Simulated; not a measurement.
## Notes on Cs2ZrF6

```
CELL_PARAMETERS angstrom
6.30267 0.00000 0.00000
-3.15133 5.45827 0.00000
0.00000 0.00000 4.93163
ATOMIC_POSITIONS crystal
F 0.16700 0.83300 0.20600
F 0.16700 0.33400 0.20600
F 0.66600 0.83300 0.20600
F 0.83300 0.16700 0.79400
F 0.33400 0.16700 0.79400
F 0.83300 0.66600 0.79400
Cs 0.33330 0.66670 0.69100
Cs 0.66670 0.33330 0.30900
Zr 0.00000 0.00000 0.00000
```

Method: r2SCAN, no spin polarisation; PAW, plane waves to 500 eV, 5×5×5 Γ-centred mesh, gaussian occupations (width 0.186 eV), atoms fixed.

**Charges.** Bader charges in e: Cs +0.93, Zr +2.84, F -0.79. In the mean Zr gives up most and F takes most.
**Formation energy.** -3.63 eV an atom against the elements' usual phases (free molecules for gases, crystals otherwise, with no correction for O₂ or N₂), so it is bound against them; other compounds may still compete. Relaxing would lower it.
**Stress.** The pressure is -3.1 GPa (compression positive), so with the atoms held at these fractions the cell would first shrink; the forces are large, so a full relaxation may end otherwise. The principal stresses -4.5, -4.5, -0.2 GPa differ, so its shape would change too.
**Forces.** The largest is on F1 (and as large on other atoms): 1.44 eV/Å, components (-1.23, 0.71, -0.21). It makes 21° with the line to a nearest neighbour, Zr9 at 2.09 Å, pointing towards it.
**Contacts.** F–Zr at 2.09 Å: least valence density 0.61 e/Å³ and ELF 0.17 there. Cs–F at 3.00 Å: least valence density 0.10 e/Å³ and ELF 0.03 there, a closed-shell (ionic or weak) contact. Both are smooth PAW fields, read partly inside the augmentation spheres.
**Band edges.** Within 0.7 eV of the edges, the states project mainly on F p (96 %) below the gap and on Zr d (81 %) and F p (14 %) above it.
**Electronic structure.** The gap is 6.33 eV, indirect (the least direct gap found is 6.34 eV).

Origin: a known structure type with other elements, at an estimated volume, so it need not be a known compound. Caveats: wide smearing.

The run behind this (9 atoms in its input) took 1.9 min on one thread (processor not recorded). The program was a development build.
